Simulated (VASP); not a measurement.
Here is a VASP 6.6.1 calculation.

The input INCAR:

```
PREC     = Accurate       # precision mode
ENCUT    = 520            # plane-wave cutoff, eV
EDIFF    = 1E-7           # SCF threshold, eV
ISMEAR   = -1             # smearing method
SIGMA    = 0.05           # smearing width, eV
LREAL    = False          # projectors in reciprocal space
LASPH    = True           # aspherical terms in the spheres
NELM     = 100            # most SCF steps
ALGO     = Normal         # electronic algorithm
ISIF     = 2              # what is computed and relaxed
LWAVE    = False          # write WAVECAR
LCHARG   = True           # write CHGCAR
GGA      = PS             # functional
LELF     = True           # ELF
LVHAR    = True         
LVACPOTAV= True
```

KPOINTS

```
regular mesh
0
Gamma
  12 9 1
```

File POSCAR:

```
Cr
1.0
    2.8850000000      0.0000000000      0.0000000000
    0.0000000000      4.0800061274      0.0000000000
    0.0000000000      0.0000000000     26.1600122549
Cr
10
Direct
    0.0000000000      0.0000000000      0.3440365361
    0.5000000000      0.5000000000      0.3440365361
    0.5000000000      0.0000000000      0.4220182680
    0.0000000000      0.5000000000      0.4220182680
    0.0000000000      0.0000000000      0.5000000000
    0.5000000000      0.5000000000      0.5000000000
    0.5000000000      0.0000000000      0.5779817320
    0.0000000000      0.5000000000      0.5779817320
    0.0000000000      0.0000000000      0.6559634639
    0.5000000000      0.5000000000      0.6559634639
```

Potentials or basis: VASP PAW PBE potentials, release 64 (Cr_pv).

Run with:

```bash
$ cat potpaw_PBE.64/Cr_pv/POTCAR > POTCAR
$ mpirun -np 1 vasp_std > vasp.out
```

Question: Estimate the band gap on the k mesh.

Answer: None (metal or under the smearing width).

Question: Predict the largest force.

Answer: 1.116 eV/Å.

Forces in eV/Å, atoms in the order of the input:
```
Cr   0.000  0.000  1.116
Cr   0.000  0.000  1.116
Cr   0.000  0.000 -0.459
Cr   0.000  0.000 -0.459
Cr   0.000  0.000  0.000
Cr   0.000  0.000  0.000
Cr   0.000  0.000  0.459
Cr   0.000  0.000  0.459
Cr   0.000  0.000 -1.116
Cr   0.000  0.000 -1.116
```

Caveat: the PAW data sets were made with another functional, which shifts forces and pressure a little; the run has no spin polarisation. Spin polarisation is off, so any magnetic state and its effect on volume and gap are missing.

Time and hardware: the VASP run behind this needed 49 min (wall time) on one MPI rank of Intel Xeon Platinum 8375C (Ice Lake). The host was shared with other jobs.
